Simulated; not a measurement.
Method: DFT PBE, scalar-relativistic, plane waves, PAW. Settings: cutoff 420 eV, Γ-centred meshes spaced at most about 0.3 Å⁻¹, and about 0.25 Å⁻¹ or finer for metals (2π included), Gaussian smearing. Cells run with spin keep no moment; the others have no spin polarisation.

Temperature and zero-point effects are left out.

Two relaxed structures of GeIrPt₆:

A.

```
CELL_PARAMETERS angstrom
0.00000 3.95556 3.95556
3.95556 0.00000 3.95556
3.95556 3.95556 0.00000
ATOMIC_POSITIONS crystal
Ge 0.00000 0.00000 0.00000
Ir 0.50000 0.50000 0.50000
Pt 0.50000 0.00000 0.00000
Pt 0.00000 0.50000 0.00000
Pt 0.00000 0.00000 0.50000
Pt 0.50000 0.50000 0.00000
Pt 0.00000 0.50000 0.50000
Pt 0.50000 0.00000 0.50000
```

B.

```
CELL_PARAMETERS angstrom
3.97830 0.00000 0.00000
0.00000 3.97830 0.00000
0.00000 0.00000 7.82338
ATOMIC_POSITIONS crystal
Ge 0.00000 0.00000 0.00000
Ir 0.00000 0.00000 0.50000
Pt 0.50000 0.50000 0.00000
Pt 0.50000 0.50000 0.50000
Pt 0.00000 0.50000 0.75171
Pt 0.50000 0.00000 0.75171
Pt 0.00000 0.50000 0.24829
Pt 0.50000 0.00000 0.24829
```

Question: Which arrangement of the elements on these sites is preferred, and by what margin?

Answer: A is lower, by 90 meV/atom. The two share one framework of sites and differ in which element sits where. A has space group Fm-3m (No. 225), 15.5 Å³/atom and no gap on its mesh; B has space group P4/mmm (No. 123), 15.5 Å³/atom and no gap. Counting Ir or Pt atoms around Ge (for each partner element, those within 1.25 times its shortest distance or 1.15 times the sum of covalent radii, where it is the nearest in units of that sum or under 1.3), A and B both have Ge 12. Both come from invented guesses.

These runs have no spin–orbit coupling, which can matter for Ir and Pt. Cells relaxed within their symmetry can be saddle points.
